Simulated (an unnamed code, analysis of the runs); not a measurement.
# A defect in a wire: Ni wire along [100], 4 atoms a period, Cu and Cu in place of neighbours Ni and Ni, part 3 of 4

What does the defect do to the conductance?

unnamed code; DFT PBE, plane waves, PAW; relaxation of a wire's period (the session's first sound run).

So far, conductance of the lead as this run defines it (G₀): step 3 (bands of the perfect wire) 6.49.

## Step 5: Transmission

This step: DFT PBE, plane waves, PAW; transmission of a junction in a wire (unnamed code).

The cell is now read as a scatterer between two semi-infinite leads, named by two sites one period apart. The scattering states in its self-consistent potential are matched to the leads' states at each energy. One point across is taken, as for a wire in vacuum.

input.yaml reads:

```yaml
crystal:
  lattice:
    - [8.56, 0.0, 0.0]
    - [0.0, 8.56, 0.0]
    - [0.0, 0.0, 21.3472309445]
  atoms:
    - { symbol: Ni, position: [0.380604876, 0.380604876, 0.0], spin: 0.83 }
    - { symbol: Ni, position: [0.619395124, 0.619395124, 0.0], spin: 0.83 }
    - { symbol: Ni, position: [0.380604876, 0.619395124, 0.055555556], spin: 0.83 }
    - { symbol: Ni, position: [0.619395124, 0.380604876, 0.055555556], spin: 0.83 }
    - { symbol: Ni, position: [0.380604876, 0.380604876, 0.111111111], spin: 0.83 }
    - { symbol: Ni, position: [0.619395124, 0.619395124, 0.111111111], spin: 0.83 }
    - { symbol: Ni, position: [0.380604876, 0.619395124, 0.166666667], spin: 0.83 }
    - { symbol: Ni, position: [0.619395124, 0.380604876, 0.166666667], spin: 0.83 }
    - { symbol: Ni, position: [0.380604876, 0.380604876, 0.222222222], spin: 0.83 }
    - { symbol: Ni, position: [0.619395124, 0.619395124, 0.222222222], spin: 0.83 }
    - { symbol: Ni, position: [0.380604876, 0.619395124, 0.277777778], spin: 0.83 }
    - { symbol: Ni, position: [0.619395124, 0.380604876, 0.277777778], spin: 0.83 }
    - { symbol: Ni, position: [0.3798131449, 0.3792616598, 0.3333070864], spin: 0.81 }
    - { symbol: Ni, position: [0.6207961883, 0.6199383623, 0.3322041334], spin: 0.8 }
    - { symbol: Ni, position: [0.3834932135, 0.6191236993, 0.3885931411], spin: 0.77 }
    - { symbol: Ni, position: [0.620152239, 0.3810838033, 0.3869914295], spin: 0.75 }
    - { symbol: Ni, position: [0.384589501, 0.3818864139, 0.4442776388], spin: 0.75 }
    - { symbol: Cu, position: [0.632234503, 0.6268996276, 0.4448343365] }
    - { symbol: Ni, position: [0.38458702, 0.6181186271, 0.5001684332], spin: 0.75 }
    - { symbol: Cu, position: [0.632233225, 0.3731064915, 0.4996131683] }
    - { symbol: Ni, position: [0.3834897326, 0.3808775975, 0.5558525391], spin: 0.77 }
    - { symbol: Ni, position: [0.6201526661, 0.6189207411, 0.5574536554], spin: 0.75 }
    - { symbol: Ni, position: [0.379810219, 0.6207427042, 0.6111379404], spin: 0.81 }
    - { symbol: Ni, position: [0.6207973926, 0.38006128, 0.6122404824], spin: 0.8 }
    - { symbol: Ni, position: [0.380604876, 0.380604876, 0.666666667], spin: 0.83 }
    - { symbol: Ni, position: [0.619395124, 0.619395124, 0.666666667], spin: 0.83 }
    - { symbol: Ni, position: [0.380604876, 0.619395124, 0.722222222], spin: 0.83 }
    - { symbol: Ni, position: [0.619395124, 0.380604876, 0.722222222], spin: 0.83 }
    - { symbol: Ni, position: [0.380604876, 0.380604876, 0.777777778], spin: 0.83 }
    - { symbol: Ni, position: [0.619395124, 0.619395124, 0.777777778], spin: 0.83 }
    - { symbol: Ni, position: [0.380604876, 0.619395124, 0.833333333], spin: 0.83 }
    - { symbol: Ni, position: [0.619395124, 0.380604876, 0.833333333], spin: 0.83 }
    - { symbol: Ni, position: [0.380604876, 0.380604876, 0.888888889], spin: 0.83 }
    - { symbol: Ni, position: [0.619395124, 0.619395124, 0.888888889], spin: 0.83 }
    - { symbol: Ni, position: [0.380604876, 0.619395124, 0.944444444], spin: 0.83 }
    - { symbol: Ni, position: [0.619395124, 0.380604876, 0.944444444], spin: 0.83 }
magnetization:
  spin_polarized: true
kpoints:
  mp_grid: { grid: [1, 1, 4] }
scf:
  occupations: { method: fermi_dirac, width: 0.05 }
hamiltonian:
  xc: pbe
output:
  transmission:
    e_range: [-1.26, 1.26]
    de: 0.035
    kmesh: [1, 1]
    reduced_basis: true
    leads: [[32, 0]]
  dos: { projected: true, e_range: [-4, 3] }
  write_potential: true
  write_density: true
  volumetric_format: npy
  elf: true
basis:
  ecutwfc: "350 eV"
```

The run is started by

```
$ dft run input.yaml --threads 4 --pin off --max-ram 16384MiB --backend cpu --events-out ev --progress --plain --runs-dir out
```

Numbers of over 12 decimals in the logs are rounded to 6 here.

The log of the run:

```text
Warning: the atoms were moved onto the symmetric positions of the space group found under crystal.symmetry.tolerance 1.0e-5 (fractional; no operation is sought that the atoms, as they stand in a round, miss by more than twice it, and no atom is moved by as much as it), and the run uses the moved positions. Before a round's move an operation carried an atom to 7.16e-5 Å from where it should land, the largest such dist [...]
[...]
Crystal: 36 atoms, lattice volume = 1564.188 Å³
Basis set: ecut = 350 eV, 23241 PW (Γ)
Bands: 407, of which v1, the nominal top of the filled ones, is band 325 counted from 1 (324 counted from 0)
Symmetry: 2 space group operations
[...]
k-points: 3 of 4
[...]
Starting moments: Σ|m| = 27.68 μB on 34 of 36 sites
[...]
SCF iter   1: F=—  HF=-211707.698139 eV  |F-HF|=—  |Δ(HF+E_count)|=         —  Δρ=1.02e-1 (↑9.33e-2 ↓1.02e-1)  dr2=8.33e2  dr2_m=8.63e-1  M=22.244 μB ∫|m|=24.037 μB  β_m=0.30  ethr=3.10e-3  ⟨swp⟩=7.7  Hψ=11243  notcnv=0  defer=100
[...]
SCF iter  22: F=-211752.875256 eV  HF=-211752.875256 eV  |F-HF|=1.92e-8  |Δ(HF+E_count)|=  4.66e-10  Δρ=1.04e-6 (↑3.76e-7 ↓1.04e-6)  dr2=2.05e-8  dr2_m=2.25e-9  M=26.965 μB ∫|m|=30.101 μB  ethr=1.54e-11  ⟨swp⟩=13.5  Hψ=10422  notcnv=0
SCF 1 converged in 22 iterations: F = -211752.875256 eV  dr2 = 2.05e-8
[...]
transmission: 9 of 86 steps passed
transmission: 18 of 86 steps passed
[...]
transmission: 86 of 86 steps passed
WARN: The output density's exchange-correlation potential varies sharply where the density is thin. Do not read a vacuum level from v_tot or v_xc, or from such a field of the output density. On a cell that repeats whose density bears no net charge and no dipole along the vacuum's axis use v_es (v_loc + v_h of the components); under efield.dipole_correction with no amplitude use v_es + v_field, which holds any externa [...]
SCF converged after 22 iterations
Magnetization: 26.9651 μB (338.4826 up, 311.5174 down)
Absolute magnetization: 30.1225 μB (∫|ρ↑−ρ↓|, with the PAW one-centre terms)
[...]
Per-site moments (μB) at R_I (Å): [(0.821604, 0.974811), (0.824168, 0.974811), (0.827817, 0.974811), (0.827673, 0.974811), (0.827571, 0.974811), (0.824273, 0.974811), (0.827323, 0.974811), (0.827037, 0.974811), (0.815416, 0.974811), (0.833534, 0.968485), (0.823067, 0.974167), (0.831088, 0.961709), (0.821385, 0.971447), (0.816975, 0.968485), (0.772440, 0.970658), (0.759646, 0.961709), (0.746705, 0.968506), (0.036342,  [...]
Free energy (F): -211752.875256 eV
[...]
Internal energy: -211752.298630 eV  (E = F + TS)
E sigma→0 (E₀):  -211752.586943 eV
Entropy (-TS):   -0.576627 eV (-16.017 meV/atom)
Fermi energy:    1.214882 eV
[...]
--- Band table (eV; the first three rows and the last of 6) ---
  k-point 0 ↑: bands = [... 321 lower, 0.4226, 0.4280, 0.4393, 0.4428, 0.5451, 0.5516, 0.5561, 0.5607, ... 78 higher]
  k-point 1 ↑: bands = [... 321 lower, 0.4600, 0.4673, 0.4908, 0.4959, 0.5004, 0.5464, 0.5491, 0.5565, ... 78 higher]
  k-point 2 ↑: bands = [... 321 lower, 0.4380, 0.4454, 0.4474, 0.5003, 0.5115, 0.5256, 0.5270, 0.5403, ... 78 higher]
  k-point 2 ↓: bands = [... 321 lower, 1.3856, 1.4060, 1.4132, 1.4223, 1.4444, 1.4643, 1.4660, 1.4744, ... 78 higher]
--- Transmission ---
  basis      : 545 plane waves across, 43 finite elements along
  points     : 1, standing for a mesh of 1 x 1
[...]
crystal 0  : Ni4, at the sites [32, 0], period 2.3719 Å, over 14.23 Å; its Hamiltonian steps by up to 10.6 meV
[...]
filled         : 0.7 meV over the level at which it is neutral
    channels       : 3.000000e0 up, 1.100000e1 down
[...]
junction   : crystal 0 to crystal 0, 0.59 to 19.57 Å
    transmission   : 2.991950e0 up, 6.238238e0 down
    conductance    : 4.6574e14 S/m² at 300 K (4.5744e14 on every other energy)
    error estimate : 1.8 % from the energy spacing and 62.2 % from band edges of the leads and from resonances (wavevectors taken as independent; lower de), 2.9 % from the steps of its leads' Hamiltonians or their offsets (lay more layers), 0.0 % from the distance to neutral
    resistance     : 1.6718e-5 Ω µm² beyond half of each lead's own
```

The job ended after 24 min (4 threads of Arm Neoverse V2, shared host; peak memory 7.7 GiB; 87 min of CPU time).

This step gave:

- energy at zero smearing: -211752.5869 eV
- total moment: 26.97 μB
- absolute moment: 30.12 μB
- transmission at the energy nearest the Fermi level, spin up: 2.992
- transmission at the energy nearest the Fermi level, spin down: 6.238
- step of the lead's Hamiltonian: 10.6 meV
- conductance of the junction: 4.404 G₀

Transmission against energy, zero at the Fermi level:

```csv
energy (eV),spin up,spin down
-1.26,3.18,3.86
-1.16,2.85,5.42
-1.05,5.65,5.60
-1.01,5.14,5.30
-0.91,7.26,4.13
-0.84,8.31,1.93
-0.77,7.70,2.52
-0.67,7.08,3.44
-0.53,3.94,2.91
-0.42,2.99,3.06
-0.32,2.99,4.73
-0.17,2.99,3.25
-0.07,2.99,4.26
0.00,2.99,6.24
0.07,2.99,4.62
0.17,3.00,3.57
0.32,3.00,5.34
0.42,3.00,4.53
0.53,3.00,2.98
0.67,3.00,2.99
0.77,3.00,2.99
0.91,3.00,2.99
1.01,3.92,3.81
1.16,4.87,3.98
1.26,4.98,4.96
```

Table of open channels of the lead by energy, zero at the Fermi level:

```csv
energy (eV),spin up,spin down
-1.26,5,9
-1.19,5,7
-1.12,8,9
-1.05,8,9
-0.98,6,7
-0.91,9,7
-0.84,13,4
-0.77,9,3
-0.70,5,7
-0.63,7,7
-0.59,5,5
-0.53,4,7
-0.46,3,7
-0.39,3,4
-0.32,3,8
-0.24,3,8
-0.17,3,6
-0.10,3,6
-0.04,3,11
0.00,3,11
0.04,3,11
0.10,3,7
0.17,3,7
0.24,3,11
0.32,3,7
0.39,3,5
0.46,3,3
0.53,3,3
0.59,3,3
0.63,3,3
0.70,3,3
0.77,3,3
0.84,3,3
0.91,3,3
0.98,3,3
1.05,4,4
1.12,4,4
1.19,5,4
1.26,5,5
```

Projected DOS an atom over height of the atomic layer and energy from the Fermi level.  broadened by a Gaussian of 0.15 eV, since few k-points sample the long cell.

Ten even steps from '0' (0.21 states/eV) to '9' (4.62 states/eV), each cell a mean:
```
000000000000000000
000000000000000000
000000000000000000
000000000000000000
222222221122222222
333443331133344333
333333442244333333
555555563365555555
766666785587666667
999898897798898999
887887786687788788
555555666666555555
444444446644444444
444444445544444444
444444435534444444
444444435534444444
444444436634444444
333333336633333333
444444435534444444
333333322223333333
111111111111111111
111111111111111111
```
Columns: height of the atomic layer (Å) from 4.3e-6 to 20.2; rows upwards: energy from the Fermi level (eV) from -3.98 to 1.47.

Site moment by element, in μB:

```csv
element,atoms,mean,spread (r.m.s.),least,largest
Ni,34,0.813,0.026,0.747,0.834
Cu,2,0.036,0.000,0.036,0.036
```

The atoms farthest from the mean of their element:

```csv
atom,"x, y, z (Å)",site moment (μB)
Ni17,"3.29, 3.27, 9.48",0.747
Ni19,"3.29, 5.29, 10.68",0.747
Ni16,"5.31, 3.26, 8.26",0.760
Ni22,"5.31, 5.30, 11.90",0.760
Ni21,"3.28, 3.26, 11.87",0.772
Ni15,"3.28, 5.30, 8.30",0.772
Ni28,"5.30, 3.26, 15.42",0.834
Ni10,"5.30, 5.30, 4.74",0.834
```

Spin density in the ca plane at fractional y = 0.373, with atoms of Ni and Cu within 0.2 Å of it.

Values in e/Å³, 12 rows by 16 columns, each cell a mean:
```
0.0 0.0 0.0 0.0 0.0 0.0 0.0 0.0 0.0 0.0 0.0 0.0 0.0 0.0 0.0 0.0
0.0 0.0 0.0 0.0 0.0 0.0 0.0 0.0 0.0 0.0 0.0 0.0 0.0 0.0 0.0 0.0
0.0 0.0 0.0 0.0 0.0 0.0 0.0 0.0 0.0 0.0 0.0 0.0 0.0 0.0 0.0 0.0
0.1 0.0 0.2 0.0 0.2 0.0 0.1 0.1 0.0 0.0 0.0 0.2 0.1 0.1 0.2 0.0
0.5 0.2 1.2 0.0 1.3 0.1 0.7 0.6 0.0 0.1 0.0 1.1 0.3 0.4 1.1 0.0
0.0 0.0 0.1 0.0 0.1 0.0 0.1 0.0 0.0 0.0 0.0 0.1 0.0 0.0 0.1 0.0
0.1 0.2 0.0 0.4 0.0 0.3 0.1 0.1 0.3 0.0 0.3 0.0 0.2 0.2 0.0 0.3
0.5 0.8 0.0 1.2 0.0 1.0 0.3 0.2 0.9 0.0 1.1 0.1 0.7 0.6 0.1 1.2
0.0 0.1 0.0 0.1 0.0 0.1 0.0 0.0 0.1 0.0 0.1 0.0 0.1 0.0 0.0 0.1
0.0 0.0 0.0 0.0 0.0 0.0 0.0 0.0 0.0 0.0 0.0 0.0 0.0 0.0 0.0 0.0
0.0 0.0 0.0 0.0 0.0 0.0 0.0 0.0 0.0 0.0 0.0 0.0 0.0 0.0 0.0 0.0
0.0 0.0 0.0 0.0 0.0 0.0 0.0 0.0 0.0 0.0 0.0 0.0 0.0 0.0 0.0 0.0
```
Columns run along c (16.0 Å, from fractional 0.07 to 0.82 of the cell), rows up along a (8.6 Å). Atoms in or near the plane, at fractional coordinates: Ni at (0.11, 0.38), Ni at (0.17, 0.62), Ni at (0.22, 0.38), Ni at (0.28, 0.62), Ni at (0.33, 0.38), Ni at (0.39, 0.62), Ni at (0.44, 0.38), Cu at (0.50, 0.63), Ni at (0.56, 0.38), Ni at (0.61, 0.62), Ni at (0.67, 0.38), Ni at (0.72, 0.62), Ni at (0.78, 0.38).

Valence density in the ca plane at fractional y = 0.373, with atoms of Ni and Cu within 0.2 Å of it. It is the smooth field of the valence electrons, not physical close to the nuclei.

Ten steps, logarithmic in the rise over the least value, from '0' (0 e/Å³) to '9' (48 e/Å³), each cell a mean:
```
00000000000000000000000000000000000000000000
00000000000000000000000000000000000000000000
00000000000000000000000000000000000000000000
00000000000000000000000000000000000000000000
00000000000000000000000000000000000000000000
00000000000000000000000001100000000000000000
21001232000232100123200124420012321001321001
63113675211576311377511268841136862114774112
84114896212698411489621269941138973126995113
63113675211576311367511146631126752114774112
21111332111233111133211112211112321112331111
11111111121111111111112111111211111211111111
13553112454111355311246521125531114542112553
15885113797311588521379731148962127984114896
15885113797311589521369731148862127984114896
13552101454101255210134310124431013542012453
00110000111000011000011100001100001110000110
00000000000000000000000000000000000000000000
00000000000000000000000000000000000000000000
00000000000000000000000000000000000000000000
00000000000000000000000000000000000000000000
00000000000000000000000000000000000000000000
00000000000000000000000000000000000000000000
```
Columns run along c (16.0 Å, from fractional 0.07 to 0.82 of the cell), rows up along a (8.6 Å). Atoms in or near the plane, at fractional coordinates: Ni at (0.11, 0.38), Ni at (0.17, 0.62), Ni at (0.22, 0.38), Ni at (0.28, 0.62), Ni at (0.33, 0.38), Ni at (0.39, 0.62), Ni at (0.44, 0.38), Cu at (0.50, 0.63), Ni at (0.56, 0.38), Ni at (0.61, 0.62), Ni at (0.67, 0.38), Ni at (0.72, 0.62), Ni at (0.78, 0.38).

Electrostatic potential energy in the ca plane at fractional y = 0.373, with atoms of Ni and Cu within 0.2 Å of it. With pseudopotentials it is smooth inside the atoms' cores, unlike the true potential.

Values in eV, 12 rows by 16 columns, each cell a mean:
```
  6   6   6   6   6   6   6   6   6   6   6   6   6   6   6   6
  6   6   6   6   6   6   6   6   6   5   6   6   6   6   6   6
  4   4   3   5   3   4   3   3   4   2   4   3   4   4   3   5
-13  -8 -26  -1 -28  -6 -18 -17  -7 -33  -2 -25 -11 -12 -23  -2
-35 -25 -57  -8 -60 -20 -43 -41 -15 -49  -8 -54 -29 -32 -52 -11
-10  -6 -18  -2 -20  -5 -13 -12  -2 -12  -1 -16  -8  -9 -16  -2
-19 -26  -6 -36  -4 -29 -16 -15 -33  -3 -37  -8 -24 -21  -9 -35
-36 -45 -13 -60 -10 -51 -30 -27 -51  -8 -59 -16 -43 -39 -19 -58
 -6  -9   0 -14   1 -11  -4  -2 -10   2 -12   0  -8  -7  -1 -13
  5   4   5   4   5   4   5   5   5   5   4   5   5   5   5   4
  6   6   6   6   6   6   6   6   6   6   6   6   6   6   6   6
  6   6   6   6   6   6   6   6   6   6   6   6   6   6   6   6
```
Columns run along c (16.0 Å, from fractional 0.07 to 0.82 of the cell; values clipped at the 3rd and 97th percentile), rows up along a (8.6 Å). Atoms in or near the plane, at fractional coordinates: Ni at (0.11, 0.38), Ni at (0.17, 0.62), Ni at (0.22, 0.38), Ni at (0.28, 0.62), Ni at (0.33, 0.38), Ni at (0.39, 0.62), Ni at (0.44, 0.38), Cu at (0.50, 0.63), Ni at (0.56, 0.38), Ni at (0.61, 0.62), Ni at (0.67, 0.38), Ni at (0.72, 0.62), Ni at (0.78, 0.38).

By hand: the program gives 4.6574 × 10^14 S/m² over the cell's cross-section of 73.27 Å² = 7.327 × 10^-19 m², so one cell conducts 3.413 × 10^-4 S. Divided by G0 = 2e²/h = 7.748 × 10^-5 S this is 4.40 G0, a resistance of 2.93 kΩ.

The conductance is 4.40 G₀, with 3 spin-up and 11 spin-down channels open in the lead. The lead's Hamiltonian steps by 10.6 meV, which the program lets pass, though it counts in the error estimate. The largest term of the program's error estimate is 62 %, from band edges of the leads and from resonances.

## Step 6: Landauer integrals

This step: Landauer integrals over the computed T(E), interpolated linearly between its energies (analysis of the runs above).

Conductance and thermopower are moments of T(E) over the thermal window; sliding the window along E stands for a gate that leaves T(E) rigid.

Numbers from this step:

```yaml
conductance_at_300_k_interpolated_from_t_e: 4.372 G₀
thermopower_at_300_k: -2.246 μV/K
lorenz_number_over_l0: 0.8813
spin_polarisation_of_the_transmission: -35.17 %
```

T(E) held rigid; rough near sharp steps of T(E). The conductance at 300 K by shift of the leads' level:

shift of the leads' level (eV), conductance at 300 K (G₀) and a bar from the least value:
```
   -0.900       5.12 ##############################
   -0.800       4.69 ########################
   -0.750       4.47 #####################
   -0.650       4.54 ######################
   -0.550       3.57 #########
   -0.450       2.93 
   -0.400       2.99 #
   -0.300       3.54 ########
   -0.200       3.24 ####
   -0.150       3.31 #####
   -0.050       4.05 ###############
    0.050       4.19 #################
    0.150       3.75 ###########
    0.200       4.09 ################
    0.300       4.23 ##################
    0.400       3.69 ##########
    0.450       3.30 #####
    0.550       3.00 #
    0.650       2.99 #
    0.750       2.99 #
    0.800       2.99 #
    0.900       3.02 #
```

T(E) held rigid; rough near sharp steps of T(E). Table of thermopower at 300 K by shift of the leads' level:

shift of the leads' level (eV), thermopower at 300 K (μV/K) and a bar from the least value:
```
   -0.900        4.6 ##################
   -0.850        6.1 ###################
   -0.800        5.5 ##################
   -0.750        6.5 ###################
   -0.700       -2.7 ###########
   -0.650        4.9 ##################
   -0.600       18.3 ##############################
   -0.550       18.7 ##############################
   -0.500       15.6 ###########################
   -0.450        3.0 ################
   -0.400       -7.4 #######
   -0.350      -13.4 ##
   -0.300       -3.2 ###########
   -0.250        7.2 ####################
   -0.200        2.5 ################
   -0.150       -7.6 #######
   -0.100      -14.6 #
   -0.050      -15.3 
    0.000       -2.2 ############
    0.050       10.1 ######################
    0.100        8.2 #####################
    0.150       -4.2 ##########
    0.200      -12.7 ##
    0.250       -1.7 ############
    0.300        7.3 ####################
    0.350        9.7 ######################
    0.400       13.0 #########################
    0.450       14.8 ###########################
    0.500        6.6 ###################
    0.550        1.6 ###############
    0.600        0.3 ##############
    0.650        0.0 ##############
    0.700        0.0 ##############
    0.750        0.0 #############
    0.800       -0.1 #############
    0.850       -0.6 #############
    0.900       -2.9 ###########
```

(Continued in part 4 of 4.)

[Logs are printed without paths, hosts, clocks, repeated set-up lines and the standing remarks that a program may print on its own settings, such as how far it seeks lower states.]

[Hosts, paths, dates, database ids (printed as entryN), source tags and the programs' standing remarks are cut or masked in the printed files.]
